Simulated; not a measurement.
The calculation used DFT PBE, scalar-relativistic, plane waves, PAW. Several structures of Al2RuN3 were relaxed, and the powder pattern of one of them was computed from 10° to 70° in 2θ (λ = 1.5406 Å; lines under 1 % are left out).

Cu Kα1 powder pattern (kinematic, no thermal factors).
2θ (°) (relative intensity): 21.88 (100), 29.92 (16), 32.31 (86), 35.29 (15), 39.36 (4), 44.61 (19), 48.59 (72), 51.56 (7), 51.80 (17), 56.14 (6), 57.62 (16), 62.16 (9), 64.03 (3), 67.62 (16), 69.40 (23)

Question: Which structure gives it?
A.

Space group P1 (No. 1). a = 3.137 Å, b = 5.523 Å, c = 8.964 Å, α = 83.64°, β = 80.23°, γ = 73.98°
| atom | site | symmetry | x | y | z |
| --- | --- | --- | --- | --- | --- |
| Al | 1a | 1 | 0.1512 | 0.4738 | 0.4049 |
| Al | 1a | 1 | 0.5927 | 0.1829 | 0.8444 |
| Al | 1a | 1 | 0.5217 | 0.8946 | 0.2430 |
| Al | 1a | 1 | 0.4194 | 0.7203 | 0.6743 |
| Ru | 1a | 1 | 0.7905 | 0.0726 | 0.5443 |
| Ru | 1a | 1 | 0.2094 | 0.7625 | 0.9995 |
| N | 1a | 1 | 0.4987 | 0.5293 | 0.8577 |
| N | 1a | 1 | 0.5837 | 0.4936 | 0.5215 |
| N | 1a | 1 | 0.1183 | 0.7033 | 0.2348 |
| N | 1a | 1 | 0.1987 | 0.0510 | 0.7552 |
| N | 1a | 1 | 0.5776 | 0.9917 | 0.0309 |
| N | 1a | 1 | 0.3380 | 0.1244 | 0.3895 |

B.

Space group P-4m2 (No. 115). a = 2.786 Å, b = 2.786 Å, c = 9.397 Å, α = 90.00°, β = 90.00°, γ = 90.00°
```
atom  site  symmetry       x       y       z
  Al    2g      2mm. 0.0000  0.5000  0.6079
  Ru    1a      -4m2  0.0000  0.0000  0.0000
   N    1b      -4m2  0.5000  0.5000  0.0000
   N    2g      2mm. 0.0000  0.5000  0.3850
```

C.

Space group R-3m:H (No. 166). a = 5.538 Å, b = 5.538 Å, c = 7.624 Å, α = 90.00°, β = 90.00°, γ = 120.00°
| atom | site | symmetry | x | y | z |
| --- | --- | --- | --- | --- | --- |
| Al | 6c | 3m | 0.3333 | 0.6667 | 0.3443 |
| Ru | 3a | -3m | 0.0000 | 0.0000 | 0.0000 |
| N | 9d | .2/m | 0.8333 | 0.1667 | 0.1667 |

Answer: C. Its strongest line, at 2θ = 21.88°, has d = λ/(2 sin θ) = 4.059 Å and is the (1 0 1) reflection of the conventional R-3m cell with a = 5.538 Å, c = 7.624 Å. The others have their strongest lines at 18.9° (A); 18.9° (B).

The cells needn't be stable.
